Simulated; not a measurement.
Sc₄SiS₂ under compression: one row to predict

The structure comes from a generated guess, relaxed at this level; another structure or a mixture of phases may lie lower.

All numbers below come from DFT PBE, scalar-relativistic, plane waves, PAW. Plane waves to 420 eV, a 6×6×8 mesh through Γ for the 7-atom cell and 0.10 eV Gaussian smearing; no spin polarisation.

```
CELL_PARAMETERS angstrom
3.66225 -5.21597 0.00000
3.66225 5.21597 0.00000
0.00000 0.00000 3.72052
ATOMIC_POSITIONS crystal
Sc 0.75162 0.24838 0.00000
Sc 0.25351 0.25351 0.50000
Sc 0.74649 0.74649 0.50000
Sc 0.24838 0.75162 0.00000
Si 0.00000 0.00000 0.00000
S 0.50000 0.00000 0.50000
S 0.00000 0.50000 0.50000
```

The cell was set to several volumes, with shape and atoms relaxed at each where symmetry leaves them free. Pressure is positive in compression, and energies count from the lowest row. No row has a gap on its mesh.

```
row  V (Å³/atom)  P (GPa)  ΔE (meV/atom)
  1       17.869    12.09           82.0
  2       18.478        ?              ?
  3       19.087     5.10           18.2
  4       19.697     2.35            4.3
  5       20.306     0.00            0.0
  6       20.915    -2.00            4.0
  7       21.524    -3.70           14.9
  8       22.336    -5.58           38.6
```

Task: Find B = −V·ΔP/ΔV from rows 4 and 6 and from rows 1 and 3, and from the two its slope B′ and its value B0 at zero pressure.

Result: Rows 4 and 6 give −(19.697 + 20.915)/2 × (-2.00 − (2.35))/(20.915 − 19.697) = 72.5 GPa at a mean pressure of 0.18 GPa. Rows 1 and 3 give −(17.869 + 19.087)/2 × (5.10 − (12.09))/(19.087 − 17.869) = 106.0 GPa at a mean pressure of 8.59 GPa. So B′ = (106.0 − 72.5)/(8.59 − (0.18)) = 3.98 and B0 = 72.5 − 3.98 × (0.18) = 71.8 GPa. A third-order Birch–Murnaghan fit to all the energies gives B0 = 71.9 GPa and B′ = 4.3.

Task: Estimate the pressure and energy of row 2.

Result: From row 5, V0 = 20.306 × (1 + (0.00)/71.8) = 20.306 Å³/atom. Murnaghan's form P = (B0/B′)·[(V0/V)^B′ − 1] gives (71.8/3.98) × [(20.306/18.478)^3.98 − 1] = 8.22 GPa; the computed pressure is 8.32 GPa, so the estimate is off by -0.10 GPa. The work of compression from row 3, with the mean of the two pressures, gives ΔE = 18.2 + (8.22 + 5.10)/2 × (19.087 − 18.478)/160.2 × 1000 = 43.5 meV/atom (1 eV/Å³ = 160.2 GPa); the computed value is 43.5 meV/atom.

All volumes keep the k mesh of the relaxed cell. A later test with randomly moved atoms came back to the same energy, though modes that don't fit the test's cell weren't probed.

Wall time of the runs with 7 atoms in the input, where recorded: PBE cell relaxation (2 runs), 76 s to 6.5 min each; PBE fixed-volume relaxation (7 runs), 3.6 to 5.4 min each. They ran on one thread of AMD EPYC (Zen 3). Launch command: `dft run input.yaml --threads 1 --pin off --max-ram 2560MiB --backend cpu --events-out ev --progress --plain --runs-dir out`. Each time covers all that its run computed. The hosts were shared, and the program was a development build.
